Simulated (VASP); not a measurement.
# B9H2N9 in VASP: a series of runs

One slab, B9H2N9, is run at these levels: PBEsol; tasks: single point.

Everything below comes from runs of VASP 6.6.1. Logs are shortened: lines on timing, memory, paths and dates and some standing lists are left out, and cuts for length are marked.

### Step 1. Starting point

The cell holds a slab with vacuum, 20 atoms: a = 7.530 Å, b = 7.530 Å, c = 12.000 Å, α = 90.00°, β = 90.00°, γ = 120.00°.

The cell was built by a generator and needn't be a form met in nature.

### Step 2. Single point, PBEsol

INCAR

```
SYSTEM = B9H2N9
PREC     = Accurate       ! precision mode
ENCUT    = 520            ! plane-wave cutoff, eV
EDIFF    = 1E-7           ! SCF threshold, eV
ISMEAR   = -1             ! smearing method
SIGMA    = 0.02           ! smearing width, eV
LREAL    = Auto         
LASPH    = .TRUE.         ! aspherical terms in the spheres
NELM     = 60             ! most SCF steps
ALGO     = Fast           ! electronic algorithm
ISIF     = 2              ! what is computed and relaxed
LWAVE    = .FALSE.        ! write WAVECAR
LCHARG   = .TRUE.         ! write CHGCAR
GGA      = PS             ! functional
LELF     = .TRUE.         ! ELF
LVHAR    = .TRUE.       
NBANDS   = 53             ! bands
```

KPOINTS

```
Automatic mesh
0
G
  2 2 1
  0 0 0
```

POSCAR

```
B9H2N9
1.0
    7.5300000000      0.0000000000      0.0000000000
   -3.7650000000      6.5211710000      0.0000000000
    0.0000000000      0.0000000000     12.0000000000
B N H
9 9 2
Direct
   -0.0053123526     -0.0041797549      0.0695915204
   -0.0053334819      0.3291492068      0.0695455461
   -0.0054064737      0.6623719239      0.0695636097
    0.3278883622     -0.0043999715      0.0700070552
    0.3279875083      0.3290192771      0.0698618820
    0.3279611676      0.6623436677      0.0696133845
    0.6612960040     -0.0042066219      0.0695214394
    0.6611045029      0.3289593457      0.0697419824
    0.6613058704      0.6624505758      0.0694898914
    0.2169827341      0.1068630747      0.0703842500
    0.2168735858      0.4401218313      0.0696668753
    0.2168206942      0.7733908263      0.0696152850
    0.5501466018      0.1068178371      0.0697690355
    0.5502517837      0.4403144324      0.0696080084
    0.5502165956      0.7735932364      0.0694746748
    0.8835472946      0.1068228924      0.0693132866
    0.8834339549      0.4401188112      0.0696568064
    0.8835998664      0.7736482137      0.0693861617
    0.3552465473      0.1662821274      0.3127719777
    0.4689824343      0.2117225684      0.3234167275
```

Potentials or basis: VASP PAW PBE potentials, release 64 (B, N, H).

Run with:

```console
> cat potpaw_PBE.64/B/POTCAR potpaw_PBE.64/N/POTCAR potpaw_PBE.64/H/POTCAR > POTCAR
> mpirun -np 1 vasp_std > vasp.out
```

OUTCAR:

```text
SYSTEM = B9H2N9
   PREC = Accurate
   ENCUT = 520
   EDIFF = 1E-7
   ISMEAR = -1
   LREAL = Auto
   LASPH = .TRUE.
   NELM = 60
   ISIF = 2
   GGA = PS

 ion  position               nearest neighbor table
   1  0.995  0.996  0.070-  16 1.45  18 1.45  10 1.45
   2  0.995  0.329  0.070-  17 1.45  11 1.45  16 1.45
   3  0.995  0.662  0.070-  12 1.45  17 1.45  18 1.45
   4  0.328  0.996  0.070-  10 1.45  12 1.45  13 1.45
   5  0.328  0.329  0.070-  10 1.45  11 1.45  14 1.45
   6  0.328  0.662  0.070-  12 1.45  11 1.45  15 1.45
[... 10 lines left out ...]
  17  0.883  0.440  0.070-   2 1.45   3 1.45   8 1.45
  18  0.884  0.774  0.069-   1 1.45   3 1.45   9 1.45
  19  0.355  0.166  0.313-  20 0.76
  20  0.469  0.212  0.323-  19 0.76

  LATTYP: Found a hexagonal cell.
 ALAT       =     7.5300000000
 C/A-ratio  =     1.5936254980

  Lattice vectors:

 A1 = (   7.5300000000,   0.0000000000,   0.0000000000)
 A2 = (  -3.7650000000,   6.5211710000,   0.0000000000)
 A3 = (   0.0000000000,   0.0000000000,  12.0000000000)

Analysis of symmetry for initial positions (statically):
=====================================================================
 Subroutine PRICEL returns:
 Original cell was already a primitive cell.

 Routine SETGRP: Setting up the symmetry group for a
 hexagonal supercell.

 Subroutine GETGRP returns: Found  1 space group operations
 (whereof  1 operations were pure point group operations)
 out of a pool of 24 trial point group operations.

The static configuration has the point symmetry C_1 .

Analysis of symmetry for dynamics (positions and initial velocities):
=====================================================================
 Subroutine PRICEL returns:
 Original cell was already a primitive cell.

 Routine SETGRP: Setting up the symmetry group for a
 hexagonal supercell.

 Subroutine GETGRP returns: Found  1 space group operations
 (whereof  1 operations were pure point group operations)
 out of a pool of 24 trial point group operations.

The dynamic configuration has the point symmetry C_1 .

 Subroutine INISYM returns: Found  1 space group operations
 (whereof  1 operations are pure point group operations),
 and found     1 'primitive' translations

----------------------------------------------------------------------------------------

                                     Primitive cell

  volume of cell :     589.2530

  direct lattice vectors                    reciprocal lattice vectors
     7.530000000  0.000000000  0.000000000     0.132802125  0.076673346  0.000000000
    -3.765000000  6.521171000  0.000000000     0.000000000  0.153346692  0.000000000
     0.000000000  0.000000000 12.000000000     0.000000000  0.000000000  0.083333333

  length of vectors
     7.530000000  7.529999748 12.000000000     0.153346687  0.153346692  0.083333333

  position of ions in fractional coordinates (direct lattice)
     0.994687647  0.995820245  0.069591520
     0.994666518  0.329149207  0.069545546
     0.994593526  0.662371924  0.069563610
     0.327888362  0.995600029  0.070007055
     0.327987508  0.329019277  0.069861882
     0.327961168  0.662343668  0.069613385
[... 12 lines left out ...]
     0.355246547  0.166282127  0.312771978
     0.468982434  0.211722568  0.323416728

  ion indices of the primitive-cell ions
   primitive index   ion index
                 1           1
                 2           2
                 3           3
                 4           4
                 5           5
                 6           6
[... 12 lines left out ...]
                19          19
                20          20

----------------------------------------------------------------------------------------

 KPOINTS: Automatic mesh

Automatic generation of k-mesh.
 Grid dimensions read from file:
 generate k-points for:    2    2    1

 Generating k-lattice:

  Cartesian coordinates                     Fractional coordinates (reciprocal lattice)
     0.066401062  0.038336673  0.000000000     0.500000000 -0.000000000  0.000000000
     0.000000000  0.076673346  0.000000000     0.000000000  0.500000000  0.000000000
     0.000000000  0.000000000  0.083333333     0.000000000  0.000000000  1.000000000

  Length of vectors
     0.076673343  0.076673346  0.083333333

  Shift w.r.t. Gamma in fractional coordinates (k-lattice)
     0.000000000  0.000000000  0.000000000

 Subroutine IBZKPT returns following result:
 ===========================================

 Found      4 irreducible k-points:

 Following reciprocal coordinates:
            Coordinates               Weight
  0.000000  0.000000  0.000000      1.000000
  0.500000  0.000000  0.000000      1.000000
  0.000000  0.500000  0.000000      1.000000
  0.500000  0.500000  0.000000      1.000000
   k-points           NKPTS =      4   k-points in BZ     NKDIM =      4   number of bands    NBANDS=     53
   number of dos      NEDOS =    301   number of ions     NIONS =     20
   total plane-waves  NPLWV = 282240
   dimension x,y,z NGX =    56 NGY =   56 NGZ =   90
   dimension x,y,z NGXF=   112 NGYF=  112 NGZF=  180
   ions per type =               9   9   2
   NGX,Y,Z   is equivalent  to a cutoff of  12.36, 12.36, 12.47 a.u.
   NGXF,Y,Z  is equivalent  to a cutoff of  24.73, 24.73, 24.94 a.u.
 SYSTEM =  B9H2N9
   PREC   = accura    normal or accurate (medium, high low for compatibility)
   ISTART =      0    job   : 0-new  1-cont  2-samecut
   ICHARG =      2    charge: 1-file 2-atom 10-const
   ISPIN  =      1    spin polarized calculation?
   LNONCOLLINEAR =      F non collinear calculations
   LSORBIT =      F    spin-orbit coupling
   LASPH  =      T    aspherical Exc in radial PAW
   ENCUT  =  520.0 eV  38.22 Ry    6.18 a.u.  14.00 14.00 22.31*2*pi/ulx,y,z
   NELM   =     60;   NELMIN=  2; NELMDL= -5     # of ELM steps
   EDIFF  = 0.1E-06   stopping-criterion for ELM
   LREAL  =      T    real-space projection
   EDIFFG = 0.1E-05   stopping-criterion for IOM
   NSW    =      0    number of steps for IOM
   IBRION =     -1    ionic relax: 0-MD 1-quasi-New 2-CG
   NFREE  =      0    steps in history (QN), initial steepest desc. (CG)
   ISIF   =      2    stress and relaxation
   ISYM   =      2    0-nonsym 1-usesym 2-fastsym
   POTIM  = 0.5000    time-step for ionic-motion
   TEBEG  =    0.0;   TEEND  =   0.0 temperature during run
   PSTRESS=    0.0 pullay stress
   NELECT =      74.0000    total number of electrons
   NUPDOWN=      -1.0000    fix difference up-down
   EMIN   =  10.00;   EMAX   =-10.00  energy-range for DOS
   EFERMI =   0.00;   METHOD = LEGACY
   ISMEAR =    -1;   SIGMA  =   0.02  broadening in eV -4-tet -1-fermi 0-gaus
   EFERMI_NEDOS =   21; number of points for ismear=-14 and -15
   IALGO  =     68    algorithm
   IMIX   =      4    mixing-type and parameters
     AMIX     =   0.40;   BMIX     =  1.00
     AMIX_MAG =   1.60;   BMIX_MAG =  1.00
  volume/ion in A,a.u.               =      29.46       198.82
  Fermi-wavevector in a.u.,A,eV,Ry     =   0.819819  1.549234  9.144526  0.672104
  Thomas-Fermi vector in A             =   1.930692
   LORBIT       =      0    0 simple, 1 ext, 2 COOP (PROOUT), +10 PAW based schemes
   GGA     = PS    functional components
   LHFCALC =     F    Hartree Fock is set to
   AEXX    =    0.0000 exact exchange contribution
   IVDW    =     0    specifies the selected vdW correction
   LEPSILON=     F    determine dielectric tensor
   LRPA    =     F    only Hartree local field effects (RPA)
 non-spin polarized calculation
 RMM-DIIS sequential band-by-band and
  energy-cutoff  :      520.00
  volume of cell :      589.25
 maximum number of plane-waves:     15874
   NGX = 29   NGY = 29   NGZ = 45

 number of electron      74.0000009 magnetization

 Free energy of the ion-electron system (eV)
  ---------------------------------------------------
  ext. energy  EPLUGINS =         0.00000000
  ---------------------------------------------------
  free energy    TOTEN  =      -170.99605302 eV

  energy without entropy =     -170.99605302  energy(sigma->0) =     -170.99605302

 E-fermi :  -3.0862     XC(G=0):  -3.7489

 val. band max:       -3.6004507680   @ k =   0.0000   0.0000   0.0000
 cond. band min:       1.0080896577   @ k =   0.0000   0.0000   0.0000
 fundamental gap:      4.6085404257
 Fermi energy:        -3.0862049382

 k-point     1 :       0.0000    0.0000    0.0000
  band No.  band energies     occupation
      1     -21.1892      2.00000
      2     -19.2487      2.00000
      3     -19.2463      2.00000
      4     -19.2457      2.00000
      5     -19.2435      2.00000
      6     -19.2431      2.00000
[... 41 lines left out ...]
     48       3.4551      0.00000
     49       3.5598      0.00000

 k-point     2 :       0.5000    0.0000    0.0000
  band No.  band energies     occupation
      1     -20.6643      2.00000
      2     -20.6606      2.00000
      3     -19.6779      2.00000
      4     -19.6764      2.00000
      5     -18.1926      2.00000
      6     -18.1892      2.00000
[... 41 lines left out ...]
     48       3.5213      0.00000
     49       3.9334      0.00000

 k-point     3 :       0.0000    0.5000    0.0000
  band No.  band energies     occupation
      1     -20.6635      2.00000
      2     -20.6615      2.00000
      3     -19.6772      2.00000
      4     -19.6766      2.00000
      5     -18.1919      2.00000
      6     -18.1899      2.00000
[... 41 lines left out ...]
     48       3.5120      0.00000
     49       3.8920      0.00000

 k-point     4 :       0.5000    0.5000    0.0000
  band No.  band energies     occupation
      1     -20.6632      2.00000
      2     -20.6618      2.00000
      3     -19.6771      2.00000
      4     -19.6767      2.00000
      5     -18.1916      2.00000
      6     -18.1895      2.00000
[... 41 lines left out ...]
     48       3.5146      0.00000
     49       3.8894      0.00000
 [bands above 49 left out]

------------------------ aborting loop because EDIFF is reached ----------------------------------------

  FORCE on cell =-STRESS in cart. coord.  units (eV):
  Direction    XX          YY          ZZ          XY          YZ          ZX
  --------------------------------------------------------------------------------------
  -------------------------------------------------------------------------------------
  Total       -2.2824742     -2.2784711     -0.1401612     -0.0156949      0.0055775      0.0052564
  in kB       -6.2060410     -6.1951567     -0.3810979     -0.0426743      0.0151652      0.0142921
  external PRESSURE =      -4.2607652 kB  Pullay stress =       0.0000000 kB

 VOLUME and BASIS-vectors are now :
 -----------------------------------------------------------------------------
  energy-cutoff  :      520.00
  volume of cell :      589.25
      direct lattice vectors                 reciprocal lattice vectors
     7.530000000  0.000000000  0.000000000     0.132802125  0.076673346  0.000000000
    -3.765000000  6.521171000  0.000000000     0.000000000  0.153346692  0.000000000
     0.000000000  0.000000000 12.000000000     0.000000000  0.000000000  0.083333333

 POSITION                                       TOTAL-FORCE (eV/Angst)
 -----------------------------------------------------------------------------------
      3.74073      6.49391      0.83510         0.011581     -0.005781      0.007803
      6.25059      2.14644      0.83455         0.000647     -0.023834      0.001345
      4.99546      4.31944      0.83476        -0.000855     -0.000169     -0.000395
     -1.27943      6.49248      0.84008         0.028557      0.014937     -0.004240
      1.23099      2.14559      0.83834         0.016535      0.026516      0.012891
     -0.02418      4.31926      0.83536         0.009331      0.006928     -0.003450
[... 12 lines left out ...]
      2.04895      1.08435      3.75326        -0.048004     -0.018831     -0.003690
      2.73430      1.38068      3.88100         0.047827      0.020225      0.021758
 -----------------------------------------------------------------------------------
    total drift:                                0.001033      0.002140      0.000078

  FREE ENERGIE OF THE ION-ELECTRON SYSTEM (eV)
  ---------------------------------------------------
  free  energy   TOTEN  =      -170.9960530229 eV

  energy  without entropy=     -170.9960530228  energy(sigma->0) =     -170.99605302
```

It took 3.9 min on 1 thread of Intel Xeon 6975P-C (Granite Rapids), shared host; peak memory 0.63 GiB.

What came out:

| Property | Result |
| --- | --- |
| Free energy | -170.9961 eV |
| Largest force | 0.057 eV/Å |
| Band gap on the k mesh | 4.61 eV, direct |

Forces in eV/Å, atoms in the order of the input:
```
B    0.012 -0.006  0.008
B    0.001 -0.024  0.001
B   -0.001  0.000  0.000
B    0.029  0.015 -0.004
B    0.017  0.027  0.013
B    0.009  0.007 -0.003
B    0.005 -0.007 -0.009
B    0.017  0.022 -0.006
B    0.004  0.018 -0.007
N   -0.034 -0.017 -0.042
N   -0.007  0.004 -0.001
N   -0.013  0.010  0.010
N   -0.010 -0.010 -0.010
N   -0.009 -0.035 -0.003
N   -0.002 -0.016  0.008
N   -0.013  0.030  0.014
N   -0.005  0.007  0.002
N    0.001 -0.026  0.011
H   -0.048 -0.019 -0.004
H    0.048  0.020  0.022
```

Levels at points of the mesh, in eV from the valence-band top:
| k point | band 33 | band 34 | band 35 | band 36 | band 37 | band 38 | band 39 | band 40 | band 41 | band 42 |
| --- | --- | --- | --- | --- | --- | --- | --- | --- | --- | --- |
| (0.00, 0.00, 0.00) | -2.55 | -1.33 | -1.32 | 0.00 | 0.00 | 4.61 | 4.61 | 4.89 | 6.10 | 6.39 |
| (0.50, 0.00, 0.00) | -1.08 | -1.08 | -1.08 | -1.07 | -0.91 | 4.72 | 5.29 | 5.40 | 5.41 | 5.42 |
| (0.00, 0.50, 0.00) | -1.08 | -1.08 | -1.08 | -1.07 | -0.91 | 4.71 | 5.39 | 5.40 | 5.41 | 5.41 |
| (0.50, 0.50, 0.00) | -1.08 | -1.08 | -1.08 | -1.07 | -0.91 | 4.72 | 5.37 | 5.40 | 5.41 | 5.41 |

Caveat: the k mesh is coarse (spacing up to 0.48 Å⁻¹), so the values aren't converged; the PAW data sets were made with another functional, which shifts forces and pressure a little.

### Step 3. Single point, PBEsol

INCAR

```
SYSTEM = B9H2N9
  ALGO = Fast
  EDIFF = 1E-7
  ENCUT = 520
  GGA = PS
  ISIF = 2
  ISMEAR = -1
  LASPH = .True.
  LCHARG = .False.
  LREAL = Auto
  LWAVE = .False.
  NBANDS = 53
  NELM = 80
  PREC = Accurate
  SIGMA = 0.02
```

KPOINTS

```
k-points
0
Gamma
  2 2 1
  0 0 0
```

POSCAR

```
B9H2N9
1.0
    7.5300000000      0.0000000000      0.0000000000
   -3.7650000000      6.5211710000      0.0000000000
    0.0000000000      0.0000000000     12.0000000000
B N H
9 9 2
Direct
    0.0068069598      0.0036803206      0.0670416667
   -0.0129424261      0.3152041251      0.0706416667
   -0.0082652201      0.6590074083      0.0807416667
    0.3120119864     -0.0012881122      0.0731916667
    0.3446834378      0.3413190668      0.0626333333
    0.3242496837      0.6544223422      0.0665583333
    0.6475573334     -0.0127737794      0.0636250000
    0.6659002991      0.3211233075      0.0749166667
    0.6869347762      0.6708151036      0.0628250000
    0.2163521387      0.1217879427      0.0719000000
    0.2143255363      0.4383721881      0.0729250000
    0.2199737594      0.7739714232      0.0831250000
    0.5285875359      0.0989546203      0.0597416667
    0.5674901701      0.4476496629      0.0764166667
    0.5525641854      0.7622864053      0.0614416667
    0.8762886343      0.1020062194      0.0636833333
    0.8901095455      0.4382801800      0.0617333333
    0.9056369620      0.7924957036      0.0781833333
    0.1759287442      0.1191350449      0.3609083333
    0.2120287146      0.1695554372      0.2947750000
```

Potentials or basis: VASP PAW PBE potentials, release 64 (B, N, H).

Run with:

```console
> cat potpaw_PBE.64/B/POTCAR potpaw_PBE.64/N/POTCAR potpaw_PBE.64/H/POTCAR > POTCAR
> mpirun -np 1 vasp_std > vasp.out
```

It took 5.3 min on 1 thread of Intel Xeon 6975P-C (Granite Rapids), shared host; peak memory 0.59 GiB.

The run converged. Its results:

- Free energy: -168.8011 eV
- Largest force: 4.013 eV/Å
- Band gap on the k mesh: 4.34 eV, indirect (least direct gap 4.41 eV)

Forces on the atoms (eV/Å):
```
B   -3.788  1.140  0.514
B    1.033  2.670 -0.713
B    2.685  0.911 -0.736
B    2.019 -1.350  0.001
B   -1.671  0.502  1.792
B    0.477  1.647  0.951
B    0.512 -0.326 -0.517
B   -1.207  0.611 -1.692
B   -2.709 -0.357  1.464
N    2.658 -0.015 -0.512
N    1.210 -1.136 -0.908
N   -1.483 -0.361 -0.542
N    3.708  1.131  1.038
N   -0.073 -0.504 -0.931
N   -0.753  1.439 -0.412
N    0.020 -1.408  0.156
N   -1.852 -0.706  1.622
N   -0.779 -3.889 -0.595
H    0.237  0.956 -2.285
H   -0.243 -0.956  2.304
```

Levels at points of the mesh, in eV from the valence-band top:
```csv
k point,band 35,band 36,band 37,band 38,band 39,band 40
"(0.00, 0.00, 0.00)",-1.10,-0.11,0.00,4.41,4.44,4.72
"(0.50, 0.00, 0.00)",-1.06,-0.88,-0.82,4.42,4.88,4.97
"(0.00, 0.50, 0.00)",-1.13,-0.96,-0.75,4.34,4.87,5.09
"(0.50, 0.50, 0.00)",-1.00,-0.95,-0.89,4.49,4.85,5.03
```

Caveat: the k mesh is coarse (spacing up to 0.48 Å⁻¹), so the values aren't converged; the PAW data sets were made with another functional, which shifts forces and pressure a little.

[end of part 1 of 2]
